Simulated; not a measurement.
Level of theory: DFT PBE, scalar-relativistic, plane waves, PAW. Cutoff 420 eV, Γ-centred meshes of about 0.25 Å⁻¹ or finer for metals and 0.3 Å⁻¹ for insulators (2π included), Gaussian smearing. No spin polarisation.

Temperature and zero-point effects are left out.

Two forms of Y₄F₃ were relaxed alike.

1.

```
Y F
1.0
     5.40921    0.00000    0.00000
     0.00000    5.40921    0.00000
     0.00000    0.00000    5.33277
Y F
4 3
Cartesian
  1.3756 1.3756 1.3476
  4.0336 4.0336 1.3476
  4.0336 1.3756 3.9852
  1.3756 4.0336 3.9852
  0.0000 0.0000 0.0000
  0.0000 0.0000 2.6664
  2.7046 2.7046 0.0000
```

2.

```
Y F
1.0
    -4.28057    4.28057    4.28057
     4.28057   -4.28057    4.28057
     4.28057    4.28057   -4.28057
Y F
8 6
Cartesian
  -1.8624 2.4181 1.8624
  4.5584 -0.2779 0.2779
  -0.2779 0.2779 4.5584
  2.4181 1.8624 -1.8624
  1.8624 -1.8624 2.4181
  0.2779 4.5584 -0.2779
  1.8624 1.8624 1.8624
  4.0027 4.0027 4.0027
  6.4209 1.0701 0.0000
  1.0701 0.0000 6.4209
  0.0000 2.1403 3.2104
  0.0000 6.4209 1.0701
  2.1403 3.2104 0.0000
  3.2104 0.0000 2.1403
```

Question: Which form is favoured at zero pressure, and by what margin per atom?

Answer: Cell 1 is lower, by 89 meV/atom. Cell 1 has space group P-42m (No. 111), 22.3 Å³/atom and no gap on its mesh; cell 2 has space group I-43d (No. 220), 22.4 Å³/atom and no gap. In cell 1, around Y lie 3 F at 2.31–2.37 Å; F on its first site has 4 Y at 2.37 Å and 2 F at 2.67 Å; around F on its second site lie 4 Y at 2.35 Å and 2 F at 2.67 Å; 1 more site not described. In cell 2, Y is surrounded by 3 F at 2.32 Å; F has 4 Y at 2.32 Å. Both come from trial cells of a structure search.

In P-42m an odd number of electrons in the primitive cell allows no gap without spin; a larger cell or a magnetic state could open one. Trial moments fell under 0.15 μB along the way in P-42m and I-43d; another start might hold them. With atoms moved at random, cell 1 came back. Cell 2 had no clear such test and can be a saddle point.

Wall times, where recorded: PBE single point (4 runs, 7 to 14 atoms), 49 to 90 s each on one thread; PBE cell relaxation (2 runs, 7 to 14 atoms), 80 s to 2.5 min each on one thread; PBE phonon run, 3.7 min on 3 threads. They ran on Intel Xeon at 2.7 GHz. Launch command of the longest: `dft run input.yaml --threads 3 --pin off --max-ram 7680MiB --backend cpu --events-out ev --progress --plain --runs-dir out`. The times give a sense of scale, and aren't a controlled comparison. The hosts were shared, so the times are rough. The program was a development build.
